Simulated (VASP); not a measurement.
# HfO₂: G0W0 on PBE, by volume over the given one and cell

HfO₂, Fm-3m (no. 225), 3 atoms in the cell. PBE, GW; PAW potentials Hf_sv_GW, O_GW (PBE set).

| Volume over the given one | Cell | Quasiparticle gap on the mesh (eV) | Gap of the starting point on the mesh (eV) | Quasiparticle gap at the zone centre (eV) | Starting gap at the zone centre (eV) | Correction of the gap between the band edges on the mesh (eV) | Time (s) |
|---|---|---|---|---|---|---|---|
| 0.94 | scale = 0.94 | 6.20 | 4.58 | 6.20 | 4.58 | 1.62 | 36 |
| 0.97 | scale = 0.97 | 6.10 | 4.50 | 6.10 | 4.50 | 1.60 | 34 |
| 1 | as given | 5.99 | 4.41 | 5.99 | 4.41 | 1.58 | 32 |
| 1.03 | scale = 1.03 | 5.88 | 4.32 | 5.89 | 4.32 | 1.56 | 33 |

Limits: spin-orbit coupling is left out, which changes the gap somewhat with Hf; the gaps are those between levels on the mesh, so a band edge that lies off it isn't seen; an odd mesh misses the points of the zone boundary, where band edges often lie.

## Input of the first row

INCAR.step1:
```
SYSTEM = HfO2
  ALGO = Normal
  EDIFF = 1E-8
  ENCUT = 500
  GGA = PE
  ISMEAR = 0
  KPAR = 4
  LASPH = .True.
  LCHARG = .False.
  LREAL = .False.
  LWAVE = .True.
  NELM = 150
  PREC = Accurate
  SIGMA = 0.05
```

INCAR.step2, as INCAR.step1 but for:
```
- ALGO = Normal
- NELM = 150
+ ALGO = Exact
+ ISTART = 1
+ LOPTICS = .True.
+ NBANDS = 216
+ NELM = 1
```

INCAR.step3:
```
SYSTEM = HfO2
  ALGO = EVGW0
  ENCUT = 500
  ENCUTGW = 200
  GGA = PE
  ISMEAR = 0
  ISTART = 1
  KPAR = 4
  LASPH = .True.
  LCHARG = .False.
  LREAL = .False.
  LWAVE = .False.
  NBANDS = 216
  NBANDSGW = 16
  NELMGW = 1
  NOMEGA = 96
  OMEGAMAX = 20
  PREC = Accurate
  PRECFOCK = Fast
  SIGMA = 0.05
```

KPOINTS:
```
k-points
0
Gamma
  3 3 3
```

POSCAR:
```
HfO2
1.0
    0.0000000000      2.5052914730      2.5052914730
    2.5052914730      0.0000000000      2.5052914730
    2.5052914730      2.5052914730      0.0000000000
Hf O
1 2
Direct
    0.0000000000      0.0000000000      0.0000000000
    0.7500000000      0.7500000000      0.7500000000
    0.2500000000      0.2500000000      0.2500000000
```

Commands (each step's output is kept before the next begins):
```
cat potpaw_PBE.64/Hf_sv_GW/POTCAR potpaw_PBE.64/O_GW/POTCAR > POTCAR
cp INCAR.step1 INCAR
mpirun -np 4 vasp_std > vasp.out
cp INCAR.step2 INCAR
mpirun -np 4 vasp_std > vasp.out
cp INCAR.step3 INCAR
mpirun -np 4 vasp_std > vasp.out
```

VASP 6.6.1 took 36 s on 4 cores (Intel Xeon Platinum 8259CL @ 2.50GHz (Skylake/Cascade Lake)), a shared host.
